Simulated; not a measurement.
ScS: settings compared

input.yaml:

```yaml
crystal:
  lattice:
    - [0.0, 2.753595, 2.753595]
    - [2.753595, 0.0, 2.753595]
    - [2.753595, 2.753595, 0.0]
  atoms:
    - { symbol: Sc, position: [0.0, 0.0, 0.0] }
    - { symbol: S, position: [0.5, 0.5, 0.5] }
  symmetry: { tolerance: 0.0003 }
kpoints:
  mp_grid: { grid: [6, 6, 6], shift: [0, 0, 0] }
magnetization:
  spin_polarized: false
scf:
  occupations: { method: cold, width: 0.0621 }
hamiltonian:
  pseudopotentials: { kind: paw }
  xc: pbesol
basis:
  ecutwfc: 420
output:
  forces: true
  stress: true
  eigenvalues: true
```

Run with:

```bash
dft run input.yaml --threads 1 --pin off --max-ram 2560MiB --backend cpu --events-out ev --progress --plain --runs-dir out
```

Origin of the cell: a known structure type with other elements, at an estimated volume, so it need not be a known compound.

Output of this run (shortened):

```
Pseudopotentials: kind: paw
Pseudopotential: Sc, paw, valence charge 11, recommended cutoff 420 eV (normal), Sc.paw
Pseudopotential: S, paw, valence charge 6, recommended cutoff 420 eV (normal), S.paw
Functional definition: PBEsol
  exchange = pbesol_x
  correlation = pbesol_c
Crystal: 2 atoms, lattice volume = 41.757 Å³
Basis set: ecut = 420 eV, 869 PW (Γ), exchange–correlation on 54×54×54 points (8 copies of the dense FFT grid, shifted against one another)
Bands: 13, of which v1, the nominal top of the filled ones, is band 9 counted from 1 (8 counted from 0)
Symmetry: 48 space group operations
Space group: Fm-3m (ITA 225), of the structure as read, at distance tolerance 1.0e-3 Å
k-points: 16 of 216
[… 4 lines left out …]
Initial density: superposition of atomic densities (neutral atoms: chi_scale 0, normalization atom), corrected by the library's trained network
Functional: x = pbesol(κ = 0.804, μ = 0.123457), c = pbesol(β = 0.046)
SCF iter   1: F=—  HF=-2999.884434 eV  Δρ=4.31e-3  dr2=1.00e-2
SCF iter   2: F=—  HF=-2999.878991 eV  S|Δr|=    0.00e0  Δρ=1.29e-3  dr2=8.28e-4  defer=5
SCF iter   3: F=—  HF=-2999.878861 eV  S|Δr|=    0.00e0  Δρ=3.67e-4  dr2=2.29e-5  defer=5
SCF iter   4: F=—  HF=-2999.878877 eV  S|Δr|=    0.00e0  Δρ=9.25e-5  dr2=3.26e-6  defer=5
SCF iter   5: F=-2999.878877 eV  HF=-2999.878877 eV  S|Δr|=    0.00e0  Δρ=4.72e-6  dr2=9.54e-9
SCF 1 converged in 5 iterations: F = -2999.878877 eV  dr2 = 9.54e-9
SCF converged after 5 iterations
Stability not checked: this state was not tested for a lower state beside it, because cold or Methfessel-Paxton smearing, or corrected tetrahedra, fill the levels in a way that the test cannot read (fill_not_monotonic; […]
Free energy (F): -2999.878877 eV
Harris-Foulkes:  -2999.878877 eV  (|F-HF|=2.94e-9)
Internal energy: -2999.878268 eV  (E = F + TS)
E sigma→0 (E₀):  -2999.878674 eV
Entropy (-TS):   -0.000610 eV (-0.305 meV/atom)
Fermi energy:    9.928076 eV
--- Per-component energies (eV) ---
  E_band       = -166.606197
  E_kinetic    = 366.077086
  E_local      = -958.714794  (includes V_loc(G=0)·N_el)
  E_nonlocal   = 111.631521
  E_hartree    = 325.637888
  E_xc         = -199.539263
  E_vxc        = -216.071449  (∫ρ·V_xc dr)
  E_paw        = -1516.045551  (= ΣΔE_a)
  E_vpaw       = -120.803846  (= ΣTr[D̂ρ^β])
  E_aug_tail   = 0.000013  (compensation charges beyond the density's cutoff)
  E_ewald      = -1129.116142
  E_core_change = 0.190974  (= ΣΔE_core)
  E_smearing   = -0.000610  (= −TS)
  Σ components = -2999.878877   (vs F -2999.878877, Δ=0.00e0)
--- Forces (eV/Å), atoms counted from 1 ---
  atom   1  Sc    -0.000000     0.000000     0.000000
  atom   2  S      0.000000    -0.000000     0.000000
  max |Σ_I F_I| component: 0.0 eV/Å
--- Stress (GPa, compression-positive) ---
      -14.471320      -0.000000      -0.000000
       -0.000000     -14.471320       0.000000
       -0.000000      -0.000000     -14.471320
  P = ⅓ Tr σ = -14.4713 GPa (-144.713 kbar)
```

The same input was run again with these changes:

1. `accuracy` default → medium
2. `accuracy` default → medium; `kpoints.mp_grid.grid` [6, 6, 6] → [3, 3, 3]
3. `basis.ecutwfc` 420 → "450 eV"
4. `basis.ecutwfc` 420 → "400 K"; `scf.max_iter` default → 80

| run | end | SCF iterations | P (GPa) | max force component (eV/Å) | moment (μB) | ΔE(σ→0) (meV/atom) |
| --- | --- | --- | --- | --- | --- | --- |
| base | converged | 5 | -14.47 | 0.000 | – | 0 |
| 1 | converged | 5 | -14.47 | 0.000 | – | 0.00 |
| 2 | converged | 7 | -14.23 | 0.000 | – | 32.56 |
| 3 | converged | 5 | -14.47 | 0.000 | – | -0.09 |
| 4 | input refused | 0 | – | – | – | – |

Energies are compared only where functional, datasets, charge and starting cell are the same.

Not properties of the system: run 2 (too coarse or loose: `kpoints.mp_grid.grid` = [3, 3, 3]).

Caveats of the base run: no moments, though an odd count or open d shells may carry them; the k mesh is coarse if the cell is a metal.

The base run ran for 0.86 s of wall time on 1 CPU thread(s) of a shared host, from the program's own first density.
